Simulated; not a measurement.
# Relaxing zirconium (diamond)

These are results of DFT, PBE, plane waves (420 eV) with PAW, scalar-relativistic, not measurements.

k-point mesh 9×9×9, Fermi-Dirac smearing 0.05 eV, starting moments 1.00 ×2 μB. Cell and atoms relax.

Starting structure:

```yaml
crystal:
  lattice:
    - [0.0, 3.1558057739, 3.1558057739]
    - [3.1558057739, 0.0, 3.1558057739]
    - [3.1558057739, 3.1558057739, 0.0]
  atoms:
    - { symbol: Zr, position: [0.125, 0.125, 0.125], spin: 1.0 }
    - { symbol: Zr, position: [0.875, 0.875, 0.875], spin: 1.0 }
hamiltonian:
  xc: pbe
  pseudopotentials:
    kind: paw
    paw:
      Zr: "pseudopotentials/Zr.paw"
basis:
  ecutwfc: 420
  fft_grid_basis: typed
kpoints:
  mp_grid: { grid: [9, 9, 9], shift: [0, 0, 0] }
magnetization:
  spin_polarized: true
scf:
  occupations: { method: fermi_dirac, width: 0.05 }
relax:
  max_steps: 60
  f_tol: 0.01
  cell: {}
```

What cell does the relaxation end in?

Fd-3m (spin ignored) with a = 6.312 Å; 31.43 Å³ per atom against 31.43 at the start (0.0 %).

How much energy does the relaxation gain?

0.0 meV per atom.

Path of the relaxation (the plane waves are chosen anew near the end, which can shift the energy a little):

```
step  E − E(final) (meV/atom)  V (Å³/atom)  P (GPa)  max force (eV/Å)
   0                     0.00       31.429     0.03             0.000
   1                     0.00       31.429     0.03             0.000
```

Which magnetic state does it end in?

ferromagnetic, net 0.68 μB per atom; moments 0.47 ×2 μB.

A run of the PBE relaxation behind this (2 atoms in its input) needed 5.6 s on 2 threads of Arm Neoverse V1, with a peak memory of 0.35 GiB. Command: `dft run input.yaml --threads 2 --pin off --max-ram 6144MiB --backend cpu --events-out ev --progress --plain --runs-dir out`. The host was shared with other jobs. The program was a development build.
